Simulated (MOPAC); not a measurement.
# How the settings of MOPAC move a run on CsBr

Simulated with MOPAC 23.2.5. This is a test of settings. The cell was built from a prototype and was relaxed with r2SCAN in plane waves (unnamed code). Not every such cell is a known phase. All runs are without spin polarisation.

Space group Fm-3m (No. 225), cubic; a = 7.314 Å in the conventional setting, 48.91 Å³ an atom. Cs has 6 Br at 3.66 Å; Br has 6 Cs at 3.66 Å.

The base run uses PM7 on a cluster of 64 atoms.

```
PM7 1SCF GRADIENTS AUX(PRECISION=6) THREADS=1
crystal as a cluster of 2x2x2 conventional cells

Cs 7.313923 1 0.000000 1 0.000000 1
Br 10.970885 1 3.656962 1 3.656962 1
Cs 10.970885 1 3.656962 1 0.000000 1
Br 0.000000 1 7.313923 1 3.656962 1
Cs 10.970885 1 0.000000 1 3.656962 1
Br 0.000000 1 3.656962 1 7.313923 1
Cs 0.000000 1 0.000000 1 0.000000 1
Br 3.656962 1 3.656962 1 3.656962 1
Cs 3.656962 1 3.656962 1 0.000000 1
Br 7.313923 1 7.313923 1 3.656962 1
Cs 7.313923 1 7.313923 1 0.000000 1
Br 10.970885 1 10.970885 1 3.656962 1
Cs 10.970885 1 10.970885 1 0.000000 1
Br 0.000000 1 0.000000 1 3.656962 1
Cs 3.656962 1 0.000000 1 3.656962 1
Br 7.313923 1 3.656962 1 7.313923 1
Cs 7.313923 1 3.656962 1 3.656962 1
Br 10.970885 1 7.313923 1 7.313923 1
Cs 10.970885 1 7.313923 1 3.656962 1
Br 0.000000 1 10.970885 1 7.313923 1
Cs 7.313923 1 0.000000 1 7.313923 1
Br 10.970885 1 3.656962 1 10.970885 1
[... 28 lines left out ...]
Cs 0.000000 1 10.970885 1 3.656962 1
Br 3.656962 1 0.000000 1 7.313923 1
Cs 0.000000 1 7.313923 1 7.313923 1
Br 3.656962 1 10.970885 1 10.970885 1
Cs 3.656962 1 10.970885 1 7.313923 1
Br 7.313923 1 0.000000 1 10.970885 1
Cs 0.000000 1 3.656962 1 10.970885 1
Br 3.656962 1 7.313923 1 0.000000 1
Cs 3.656962 1 7.313923 1 10.970885 1
Br 7.313923 1 10.970885 1 0.000000 1
Cs 7.313923 1 10.970885 1 10.970885 1
Br 10.970885 1 0.000000 1 0.000000 1
Cs 0.000000 1 10.970885 1 10.970885 1
Br 3.656962 1 0.000000 1 0.000000 1
Tv 14.627847 1 0.000000 1 0.000000 1
Tv 0.000000 1 14.627847 1 0.000000 1
Tv 0.000000 1 0.000000 1 14.627847 1
```

Command: `mopac run.mop`. It took 2.6 s on 1 thread of Arm Neoverse V2 (shared host), peak memory 0.049 GiB.

It converged with a gap of 7.41 eV. MOPAC's gap is a Hartree-Fock orbital gap, usually far wider than a measured one, and its energy is the heat of formation.

Each further run moved one setting: method (Hamiltonian); CUTOFP (reach of the lattice sums in Å); ITRY (limit on SCF cycles); cluster (size of the cluster in conventional cells). Changes are from the base run, which isn't itself converged in every setting; energies of another Hamiltonian, functional, basis or charge aren't compared.

```tsv
setting	how it ended	gap change (eV)	energy change (meV/atom)	time (s)
method = PM3	converged	-1.44	–	1.8
method = PM6-ORG	refused	–	–	0.03
CUTOFP = 10	converged	0.07	-15.5	1.2
method = AM1	converged	-5.03	–	2.2
ITRY = 3 (poor on purpose)	not converged	–	–	0.58
cluster = 1x1x1 (poor on purpose)	converged	-0.54	559.6	0.27
```

With method = PM6-ORG nothing was computed: the Hamiltonian has no parameters for an element here. With ITRY = 3 the cycle ended unconverged.

The end of the log, shortened, for method = PM6-ORG:

```
    T2 =     0.0000000     14.6278470      0.0000000
    T3 =     0.0000000      0.0000000     14.6278470
          CARTESIAN COORDINATES
    NO.       ATOM           X           Y           Z
          DATA ARE NOT AVAILABLE FOR ELEMENT NO. 55
          Parameters for some elements are missing
           Empirical Formula: Cs32 Br32  =    64 atoms
 *     Error and normal termination messages reported in this calculation     *
 * Parameters for some elements are missing                                   *
 * JOB ENDED NORMALLY                                                         *
 TOTAL JOB TIME:             0.00 SECONDS
 == MOPAC DONE ==
```

Spin-orbit coupling is left out.
